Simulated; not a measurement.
An ordered 8-atom cell of Al4Sb3P on the wurtzite lattice (Pm) at its r2SCAN geometry, run at 3 levels of theory. The calculation is non-magnetic, and the structure need not be a phase that has been made.

The PBE+SOC input:
```yaml
crystal:
  lattice:
    - [6.9631902346, 0.0, -0.0020429151]
    - [0.0, 4.2286704965, 0.0]
    - [-0.0021748206, 0.0, 7.3284795333]
  atoms:
    - { symbol: P, position: [-0.003572079, 0.0, 0.3308852335] }
    - { symbol: Sb, position: [0.0021824024, 0.5, 0.835275007] }
    - { symbol: Sb, position: [0.4989113913, 0.5, 0.1761083023] }
    - { symbol: Sb, position: [0.5048650472, 0.0, 0.6583143858] }
    - { symbol: Al, position: [0.342216877, 0.0, 0.3334721125] }
    - { symbol: Al, position: [0.3832974364, 0.5, 0.8347401372] }
    - { symbol: Al, position: [0.8852573849, 0.5, 0.1878565015] }
    - { symbol: Al, position: [0.88684154, 0.0, 0.6433483201] }
kpoints:
  mp_grid: { grid: [4, 6, 4] }
  band_path:
    path:
      - [0.0, 0.0, 0.0]
      - [0.0, 0.5, 0.0]
      - [0.0, 0.5, 0.5]
      - [0.0, 0.0, 0.5]
      - [-0.5, 0.0, 0.5]
      - [-0.5, 0.5, 0.5]
      - [-0.5, 0.5, 0.0]
      - [-0.5, 0.0, 0.0]
    npoints: 1
hamiltonian:
  xc: pbe
scf:
  occupations: { method: fermi_dirac, width: 0.02 }
  n_extra_bands: 12
magnetization:
  noncollinear: true
  spin_orbit: true
output:
  forces: true
  stress: true
  eigenvalues: true
  write_density: true
  write_potential: true
  elf: true
  volumetric_format: npy
```

Main results, then, where recorded, the levels near the gap in eV from the Fermi energy (columns number the bands from 0), one row a point of the path (Γ, Z, D, B, A, E, C₂, Y₂):
```
Crystal: 8 atoms, lattice volume = 215.787 Å³
Symmetry: 2 space group operations + 2 with time reversal
Magnetic group: BNS 6.19 (UNI 26)
```
```
Basis set: ecut = 420 eV, 4205 PW (Γ)
k-points: 40 of 96 (time reversal used)
SCF 1 converged in 9 iterations: F = -22368.245736 eV  dr2 = 1.18e-8
Free energy (F): -22368.245736 eV
Fermi energy:    6.601999 eV
--- Forces (eV/Å), atoms counted from 1 ---
  atom   1  P     -0.02266      0.00000    -0.02764
  atom   2  Sb    -0.02415      0.00000      0.02222
  atom   3  Sb      0.01571      0.00000      0.01700
  atom   4  Sb      0.01011      0.00000    -0.01584
  atom   5  Al    -0.05316      0.00000    -0.00581
  atom   6  Al      0.01016      0.00000      0.00670
  atom   7  Al      0.03813      0.00000      0.04492
  atom   8  Al      0.02588      0.00000    -0.04155
--- Stress (GPa, compression-positive) ---
        1.143291       0.000000      -0.005758
        0.000000       1.220836       0.000000
       -0.005756       0.000000       1.201911
  P = ⅓ Tr σ = 1.1887 GPa (11.887 kbar)
```
```tsv
band_54	band_55	band_56	band_57	band_58	band_59	band_60	band_61	band_62	band_63	band_64	band_65	band_66	band_67
-1.123	-1.123	-0.972	-0.972	-0.439	-0.439	-0.162	-0.162	0.162	0.162	0.870	0.870	1.476	1.476
-2.715	-2.715	-2.518	-2.518	-2.398	-2.398	-2.161	-2.161	1.596	1.596	1.729	1.729	3.111	3.111
-2.662	-2.662	-2.509	-2.509	-1.491	-1.491	-1.392	-1.392	0.567	0.567	0.798	0.798	1.959	1.959
-1.774	-1.774	-1.266	-1.266	-1.097	-1.097	-0.592	-0.592	0.796	0.796	1.405	1.405	2.023	2.023
-2.295	-2.295	-1.499	-1.499	-1.406	-1.406	-1.368	-1.368	0.897	0.897	1.691	1.691	1.783	1.783
-2.169	-2.169	-2.024	-2.024	-1.931	-1.931	-1.833	-1.833	0.801	0.801	0.826	0.826	0.926	0.926
-2.727	-2.727	-2.072	-2.072	-1.928	-1.928	-1.793	-1.793	1.500	1.500	1.560	1.560	1.856	1.856
-1.561	-1.561	-1.096	-1.096	-0.923	-0.923	-0.517	-0.517	0.461	0.461	1.028	1.028	1.317	1.317
```

The PBE+SOC gap is direct at Γ: 0.32 eV.

r2SCAN. Against the first input these blocks differ (the band path and keys that only write files left aside):
```yaml
hamiltonian:
  xc: r2scan
scf:
  occupations: { method: fixed }
  n_extra_bands: 6
```
(magnetization left out)

```
Basis set: ecut = 500 eV, 5485 PW (Γ)
k-points: 40 of 96 (time reversal used)
SCF 1 converged in 7 iterations: F = -22420.831888 eV  dr2 = 2.43e-8
Free energy (F): -22420.831888 eV
Fermi energy:    6.175017 eV
--- Forces (eV/Å), atoms counted from 1 ---
  atom   1  P       0.00008      0.00000      0.00021
  atom   2  Sb    -0.00014      0.00000    -0.00003
  atom   3  Sb      0.00057      0.00000      0.00002
  atom   4  Sb    -0.00003      0.00000      0.00013
  atom   5  Al    -0.00007      0.00000      0.00003
  atom   6  Al    -0.00033      0.00000    -0.00015
  atom   7  Al      0.00016      0.00000    -0.00006
  atom   8  Al    -0.00025      0.00000    -0.00016
--- Stress (GPa, compression-positive) ---
        0.004066       0.000000      -0.000097
        0.000000      -0.002877       0.000000
       -0.000094       0.000000      -0.002063
  P = ⅓ Tr σ = -0.0003 GPa (-0.003 kbar)
```
```tsv
band_27	band_28	band_29	band_30	band_31	band_32	band_33
-0.881	-0.527	-0.159	0.000	0.797	1.496	2.284
-2.455	-2.294	-2.216	-1.976	2.127	2.264	3.782
-2.475	-2.277	-1.258	-1.164	1.129	1.361	2.635
-1.539	-0.927	-0.880	-0.346	1.381	1.998	2.729
-2.055	-1.276	-1.172	-1.132	1.491	2.303	2.395
-1.908	-1.814	-1.792	-1.696	1.395	1.413	1.524
-2.525	-1.847	-1.728	-1.561	2.123	2.179	2.509
-1.295	-0.884	-0.445	-0.427	1.062	1.636	2.001
```

r2SCAN gives a direct gap of 0.80 eV at Γ. The mean stress is close to zero (0.00 GPa).

Question: Another run on the same cell gave
```
Basis set: ecut = 420 eV, 4205 PW (Γ)
k-points: 12 of 16
SCF 1 stopped early in 5 iterations: F = -22360.907197 eV  dr2 = 8.16e-6
SCF 2 stopped early in 6 iterations: F = -22374.822644 eV  dr2 = 1.01e-5
hybrid outer 1: dexx = +2.897e-2 eV, tail = 8.88e-5 eV
SCF 3 converged in 7 iterations: F = -22374.822555 eV  dr2 = 1.39e-9
hybrid outer 2: dexx = +5.429e-6 eV, tail = 2.80e-8 eV, Δε = 1.54e-3 eV, ΔF = 1.16e-2 eV/Å
SCF 4 converged in 2 iterations: F = -22374.822556 eV  dr2 = 3.41e-10
hybrid outer 3: dexx = +8.823e-10 eV, tail = 7.03e-10 eV, Δε = 3.39e-5 eV, ΔF = 9.25e-5 eV/Å
Free energy (F): -22374.822556 eV
Fermi energy:    5.626879 eV
--- Forces (eV/Å), atoms counted from 1 ---
  atom   1  P     -0.00563      0.00000    -0.00076
  atom   2  Sb    -0.02258      0.00000      0.00356
  atom   3  Sb      0.00776      0.00000    -0.01474
  atom   4  Sb    -0.02201      0.00000    -0.00210
  atom   5  Al      0.01952      0.00000      0.01748
  atom   6  Al      0.02175      0.00000      0.01587
  atom   7  Al    -0.01553      0.00000    -0.03401
  atom   8  Al      0.01673      0.00000      0.01474
--- Stress (GPa, compression-positive) ---
       -0.501880       0.000000      -0.006163
        0.000000       0.015557       0.000000
       -0.006158       0.000000      -0.576665
  P = ⅓ Tr σ = -0.3543 GPa (-3.543 kbar)
```
```tsv
band_27	band_28	band_29	band_30	band_31	band_32	band_33
-0.945	-0.537	-0.151	0.000	1.707	2.416	3.191
-2.608	-2.426	-2.351	-2.067	3.116	3.271	4.850
-2.611	-2.381	-1.331	-1.219	2.063	2.302	3.606
-1.611	-0.989	-0.887	-0.377	2.360	2.960	3.711
-2.165	-1.360	-1.249	-1.208	2.495	3.281	3.363
-1.999	-1.915	-1.882	-1.788	2.328	2.349	2.462
-2.688	-1.920	-1.809	-1.628	3.083	3.157	3.468
-1.348	-0.940	-0.462	-0.458	2.009	2.571	2.946
```
Which level of theory and mesh gave it?

Answer: It is PBE0, judged by the exchange loop and the size of the gap (a near hybrid could fit too), on 2×4×2; the blocks that differ from the first input, but for the band path:
```yaml
kpoints:
  mp_grid: { grid: [2, 4, 2] }
hamiltonian:
  xc: pbe0
scf:
  occupations: { method: fixed }
  n_extra_bands: 6
```
(magnetization left out)
PBE0 gives a direct gap of 1.71 eV at Γ. With the atoms held, the mean pressure is -0.4 GPa (compression positive). (The program warns that its thresholds are loose for a hybrid's stress.)

Small level splittings and stresses of the hybrids carry the error of their coarser meshes.

Totals of different functionals, or with and without spin-orbit coupling, can't be compared.

Only the levels marked +SOC include spin-orbit coupling.

Timing: 6 timed runs behind this (inputs of 8 atoms) took 15 to 91 s of wall time each (median 49 s), on 4 threads of AMD EPYC 9R45 (Zen 5) or Arm Neoverse V2. Among them: PBE band structure, 15 s; r2SCAN single point, 19 s; PBE relaxation, 27 s; r2SCAN relaxation, 72 s; PBE0 single point, 91 s. Launch command: `dft run input.yaml --threads 4 --pin off --max-ram 6451MiB --backend cpu --events-out ev --progress --plain --runs-dir out`. The times give a sense of scale, and aren't a controlled comparison. The hosts were shared with other jobs. The program was a development build.
